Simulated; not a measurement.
What strain does to CaF2 (fluorite)

Fluorite CaF2, relaxed with r2SCAN. Space group Fm-3m (No. 225), cubic; a = 5.439 Å in the conventional setting, 13.41 Å³ an atom. Around Ca lie 8 F at 2.36 Å; around F lie 4 Ca at 2.36 Å.

The axes x, y and z are those of this cell:
```xyz
3
Lattice="0.0000 2.7196 2.7196 2.7196 0.0000 2.7196 2.7196 2.7196 0.0000" Properties=species:S:1:pos:R:3 pbc="T T T"
Ca    0.0000    0.0000    0.0000
F     1.3598    1.3598    1.3598
F     4.0794    4.0794    4.0794
```

Unstrained: PBE gives an indirect gap of 7.376 eV, from X to Γ; the least direct gap is 7.633 eV at Γ. With r2SCAN the valence top lies at X and the conduction bottom at Γ, 8.032 eV higher; the smallest vertical gap, at Γ, is 8.293 eV. The HSE06 gap is indirect, 9.449 eV (X to Γ), below the direct gap of 9.719 eV at Γ. Meshes: PBE 8×8×8, r2SCAN 8×8×8, HSE06 6×6×6. Strains are changes of length per length, and xy shears are angles. After each strain the atoms were relaxed again with r2SCAN within the symmetry that the strain leaves, so tilts or polar shifts that break it weren't tested; points keep the names that they have in the unstrained zone. (Simulation; spin polarisation is off.)

Changes of the least gap in eV (an overlap counts as a negative gap):
```tsv
strain	volume change (%)	space group	PBE	r2SCAN	HSE06	energy rise, r2SCAN (meV/atom)
uniaxial +1.0 % along z	+1.0	I4/mmm	-0.081	-0.081	-0.084	0.7
xy shear, engineering strain (angle) -3.0 %	0.0	Immm	+0.001	+0.001	+0.002	1.3
epitaxial +0.5 % in the plane normal to [111], free normal strain -0.46 %	+0.5	R-3m	-0.032	-0.032	-0.034	0.3
epitaxial +2.0 % in the xy plane, free normal strain -1.06 %	+2.9	I4/mmm	-0.308	-0.309	-0.316	6.2
isotropic -1.0 % on every length	-3.0	Fm-3m	+0.184	+0.183	+0.196	3.5
```

Uniaxial +1.0 % along z, other directions held. HSE06: the gap goes from 9.449 to 9.365 eV (-0.084 eV). Stress change with r2SCAN, compression positive: xx -0.47, yy -0.47, zz -1.68 GPa.

Xy shear, engineering strain (angle) -3.0 %. HSE06: the gap goes from 9.449 to 9.451 eV (+0.002 eV). Stress change with r2SCAN, compression positive: xx +0.05, yy +0.05, zz +0.06, xy +1.06 GPa.

Epitaxial +0.5 % in the plane normal to [111], free normal strain -0.46 %. HSE06: the gap goes from 9.449 to 9.415 eV (-0.034 eV). Stress change with r2SCAN, compression positive: xx -0.47, yy -0.47, zz -0.47, xy +0.23, xz +0.23, yz +0.23 GPa.

Epitaxial +2.0 % in the xy plane, free normal strain -1.06 %. HSE06: the gap goes from 9.449 to 9.133 eV (-0.316 eV). Stress change with r2SCAN, compression positive: xx -3.63, yy -3.63, zz 0.00 GPa.

Isotropic -1.0 % on every length. HSE06: the gap goes from 9.449 to 9.645 eV (+0.196 eV). Stress change with r2SCAN, compression positive: xx +2.89, yy +2.89, zz +2.89 GPa. For HSE06, dE_g/d ln V = -6.5 eV over this step.

The meshes of the hybrids are coarse, so their gaps aren't converged to the digits shown.

Wall-clock times with 3 atoms in the input: PBE single point (6 runs), 2.3 to 5 s each; r2SCAN single point (6 runs), 5.4 to 11 s each; HSE06 single point (6 runs), 1.9 to 2.8 min each. They ran on 2 threads (processor not recorded). Launch command: `dft run input.yaml --threads 2 --pin off --max-ram 2211MiB --backend cpu --events-out ev --progress --plain --runs-dir out`. The times give a sense of scale, and aren't a controlled comparison. The program was a development build.
